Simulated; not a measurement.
Cu Kα1 powder pattern (kinematic, no thermal factors).
| 2θ (°) | relative intensity |
| --- | --- |
| 20.59 | 100 |
| 41.88 | 9 |
| 42.28 | 2 |
| 43.62 | 8 |
| 47.47 | 3 |
| 53.40 | 3 |
| 61.03 | 1 |
| 64.84 | 2 |
| 70.08 | 1 |
| 78.24 | 4 |
| 81.03 | 2 |
| 85.64 | 3 |

The pattern is computed from a structure relaxed with the program, DFT PBE, scalar-relativistic, plane waves, PAW. No spin polarisation. Its elements are C.

Task: Give the structure.

Result: C.
Space group Fmmm (No. 69). a = 2.466 Å, b = 4.272 Å, c = 8.621 Å, α = 90.00°, β = 90.00°, γ = 90.00°
```json
{"atom": "C", "site": "8h", "symmetry": "m2m", "x": "0.5000", "y": "0.6667", "z": "0.0000"}
```

A pattern alone doesn't exclude other cells with like lines; this is the one computed.

The cell was found from a structure generator's guess, not taken from experiment. No dispersion correction is applied, so the spacing between layers, chains or molecules is poorly fixed.

Wall-clock times with 2 atoms in the input, where recorded: PBE cell relaxation, 14 s; PBE single point, 32 s. They ran on one thread of Arm Neoverse V1. The times give a sense of scale, and aren't a controlled comparison. The hosts were shared, so the times are rough. The program was a development build.
